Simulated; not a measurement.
Two states of V3Cl2O2

```
CELL_PARAMETERS angstrom
3.95262 0.02773 0.00418
0.02421 3.36838 0.01554
0.00874 0.03725 8.08699
ATOMIC_POSITIONS crystal
V 0.02617 0.47881 0.10175
V 0.53303 0.99990 0.89795
Cl 0.95816 0.99166 0.32946
Cl 0.46916 0.52148 0.68533
O 0.02414 0.06752 0.96400
O 0.52759 0.50114 0.05151
V 0.61209 0.58681 0.38964
```

Single point with PBE, with U_eff = 5.12 eV on V d (all-electron-ortho-atomic projectors). Cutoff 420 eV, PAW datasets, 5×5×3 (shifted by 0.5, 0.5, 0 steps) k mesh, fermi-dirac filling (width 0.1 eV). The cell carries a charge of -1 e on a uniform background.

State A: V1 up, V2 up, V7 down (collinear spin). State B: V1 up, V2 down, V7 down (collinear spin).

Problem. Compare the two self-consistent states.

Solution. State B is lower by 4.3 meV an atom at zero smearing.

```tsv
state	free energy (meV/atom)	largest moment in a small sphere (μB)	net moment (μB/cell)	gap on mesh (eV)	pressure (GPa)	largest force (eV/Å)
A	4.2	2.47	2.00	0.76	n/a	7.14
B	0.0	2.48	4.00	1.06	n/a	7.18
```

Origin: a cell with a point defect, so it need not be a known compound. Caveats: an odd or shifted mesh can miss the band edges, so this level's true gap may be smaller; atoms or cell far from equilibrium; charged cell with a uniform background.

Time and hardware: of two timed runs behind this (inputs of 7 atoms), the shorter took 4.4 min of wall time and the longer 5 min, on one thread (processor not recorded). The program was a development build.
